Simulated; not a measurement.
An input:

```yaml
crystal:
  lattice:
    - [-1.8522169526, 2.2578812003, 1.6529475808]
    - [2.2578812003, -1.8522169526, 1.6529475808]
    - [3.7010255756, 3.7010255756, -0.9099727682]
  atoms:
    - { symbol: Hf, position: [0.0416002712, 0.9583997288, 1.0] }
    - { symbol: Hf, position: [0.7083997288, 0.2916002712, 0.5] }
hamiltonian:
  xc: blyp
  pseudopotentials:
    kind: paw
    paw:
      Hf: "pseudopotentials/Hf.paw"
basis:
  ecutwfc: 420
  fft_grid_basis: typed
kpoints:
  mp_grid: { grid: [13, 13, 7], shift: [0, 0, 0] }
magnetization:
  spin_polarized: false
scf:
  occupations: { method: fermi_dirac, width: 0.1 }
  lower_state_search: "off"
output:
  stress: true
```

Output

```
Engine: dft, aarch64-unknown-linux-gnu
Pseudopotentials: kind: paw
Pseudopotential: Hf, paw, valence charge 26, recommended cutoff 420 eV (normal) 
Functional definition: BLYP
  parameter beta = 0.0042
  parameter a = 0.04918
  parameter b = 0.132
  parameter c = 0.2533
  parameter d = 0.349
  exchange = b88_x(beta = beta)
  correlation = lyp_c(a = a, b = b, c = c, d = d)
Crystal: 2 atoms, lattice volume = 51.805 Å³
Basis set: ecut = 420 eV, 1001 PW (Γ), exchange–correlation on 48×48×72 points (8 copies of the dense FFT grid, shifted against one another)
Bands: 32, of which v1, the nominal top of the filled ones, is band 26 counted from 1 (25 counted from 0)
Symmetry: 4 space group operations
Space group: C2/c (ITA 15), of the structure as read, at distance tolerance 3.7e-5 Å
k-points: 322 of 1183
Non-local potential: Hf, projectors of the file, l = 0: 3, l = 1: 2, l = 2: 2, l = 3: 3
PAW form: soft (Blöchl's): semilocal exchange-correlation on the pseudo side does not see the compensation charge
PAW frozen core: Hf, regenerated for the run's functional, and the local potential with it (the file was generated under x = pbe(κ = 0.804, μ = 0.2195149727645171), c = pbe(β = 0.06672455060314922))
PAW one-centre angular grid: Hf, 590 points (default); XC on 64 Gauss nodes
Initial density: superposition of atomic densities (neutral atoms: chi_scale 0, normalization atom), corrected by the library's trained network
Initial wavefunctions: pseudopotential atomic-orbital guess
Functional: x = b88, c = lyp
SCF iter   1: F=—  HF=-31489.874075 eV  |F-HF|=—  |Δ(HF+E_count)|=         —  Δρ=6.49e-3  dr2=2.30e-2  ethr=1.77e-3  ⟨swp⟩=3.6  Hψ=33138  notcnv=0
SCF iter   2: F=—  HF=-31489.872653 eV  |F-HF|=—  |Δ(HF+E_count)|=   1.42e-3  Δρ=4.41e-3  dr2=1.31e-2  ethr=4.43e-5  ⟨swp⟩=2.0  Hψ=18707  notcnv=0
SCF iter   3: F=—  HF=-31489.872510 eV  |F-HF|=—  |Δ(HF+E_count)|=   1.43e-4  Δρ=1.83e-3  dr2=1.83e-3  ethr=2.51e-5  ⟨swp⟩=2.0  Hψ=16135  notcnv=0
SCF iter   4: F=—  HF=-31489.871113 eV  |F-HF|=—  |Δ(HF+E_count)|=   1.40e-3  Δρ=5.07e-4  dr2=9.70e-5  ethr=3.52e-6  ⟨swp⟩=2.9  Hψ=21150  notcnv=0
SCF iter   5: F=—  HF=-31489.871154 eV  |F-HF|=—  |Δ(HF+E_count)|=   4.05e-5  Δρ=1.64e-4  dr2=1.81e-5  ethr=1.86e-7  ⟨swp⟩=2.0  Hψ=18696  notcnv=0
SCF iter   6: F=—  HF=-31489.871161 eV  |F-HF|=—  |Δ(HF+E_count)|=   6.81e-6  Δρ=5.09e-5  dr2=1.56e-6  ethr=3.49e-8  ⟨swp⟩=2.0  Hψ=16137  notcnv=0
SCF iter   7: F=—  HF=-31489.871161 eV  |F-HF|=—  |Δ(HF+E_count)|=   4.52e-7  Δρ=1.56e-5  dr2=1.19e-7  ethr=3.00e-9  ⟨swp⟩=2.0  Hψ=18733  notcnv=0
SCF iter   8: F=-31489.871161 eV  HF=-31489.871161 eV  |F-HF|=3.72e-9  |Δ(HF+E_count)|=   2.07e-8  Δρ=3.56e-6  dr2=4.94e-9  ethr=1.92e-10  ⟨swp⟩=4.9  Hψ=40903  notcnv=0
SCF 1 converged in 8 iterations: F = -31489.871161 eV  dr2 = 4.94e-9
SCF converged after 8 iterations
Free energy (F): -31489.871161 eV
Harris-Foulkes:  -31489.871161 eV  (|F-HF|=3.72e-9)
Internal energy: -31489.803584 eV  (E = F + TS)
E sigma→0 (E₀):  -31489.837372 eV
Entropy (-TS):   -0.067577 eV (-33.789 meV/atom)
Fermi energy:    17.363864 eV
--- Per-component energies (eV) ---
  E_band       = -76.115077
  E_kinetic    = 840.236819
  E_local      = -10913.963765  (includes V_loc(G=0)·N_el)
  E_nonlocal   = -2493.139903
  E_hartree    = 5076.862278
  E_xc         = -591.622636
  E_vxc        = -518.653813  (∫ρ·V_xc dr)
  E_paw        = -13907.886940  (= ΣΔE_a)
  E_vpaw       = 2855.686182  (= ΣTr[D̂ρ^β])
  E_aug_tail   = -0.000003  (compensation charges beyond the density's cutoff)
  E_ewald      = -9500.452698
  E_core_change = 0.163265  (= ΣΔE_core)
  E_smearing   = -0.067577  (= −TS)
  E_closure    = -0.000000  (closes the sum)
  Σ components = -31489.871161   (vs F -31489.871161, Δ=0.00e0)
--- Stress (GPa, compression-positive) ---
       -9.429170      -0.200937       0.058043
       -0.200937      -9.429170       0.058043
        0.058043       0.058043      -9.238092
  P = ⅓ Tr σ = -9.3655 GPa (-93.655 kbar)
```

The BLYP equation of state behind this (2 atoms in its input) took 10 s of wall time on 2 threads (processor not recorded). The program was a development build.
